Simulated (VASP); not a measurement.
# SiO: self-consistent run

SiO, molecule in box, 2 atoms in the cell. LDA; PAW potentials O, Si (LDA set).

The cell is changed on purpose: last atom moved by 0.04 Å along z.

What the run is for: forces.

## Input

INCAR:
```
SYSTEM = SiO
  GGA = CA
  ISMEAR = 0
  SIGMA = 0.03
  LWAVE = .FALSE.
  LCHARG = .FALSE.
  ISIF = 0
  PREC = Accurate
  LASPH = .TRUE.
  LREAL = .FALSE.
  ALGO = Normal
  EDIFF = 1E-8
  NELM = 120
  GGA_COMPAT = .FALSE.
  ENCUT = 720
  EFERMI = MIDGAP
  NBANDS = 25
```

KPOINTS:
```
k-points
0
Gamma
  1 1 1
```

POSCAR:
```
SiO
1.0
   11.0000000000      0.0000000000      0.0000000000
    0.0000000000     10.0000000000      0.0000000000
    0.0000000000      0.0000000000     10.0000000000
O Si
1 1
Direct
    0.4429363600      0.5252500000      0.4710000000
    0.5594272700      0.4789500000      0.5398000000
```

Commands:
```
cat potpaw_LDA.64/O/POTCAR potpaw_LDA.64/Si/POTCAR > POTCAR
mpirun -np 1 vasp_gam > vasp.out
```

## Result

- Gap on the mesh (eV): 4.531
- Fermi level (eV): -5.072

Levels at the zone centre (eV from the valence top there):

| 1 | 2 | 3 |
|---|---|---|
| -0.627 | 0.000 | 4.531 |

The largest force is 0.595 eV/A.

VASP 6.6.1 took 55 s on 1 core (Intel Xeon 6975P-C (Granite Rapids)), a shared host.
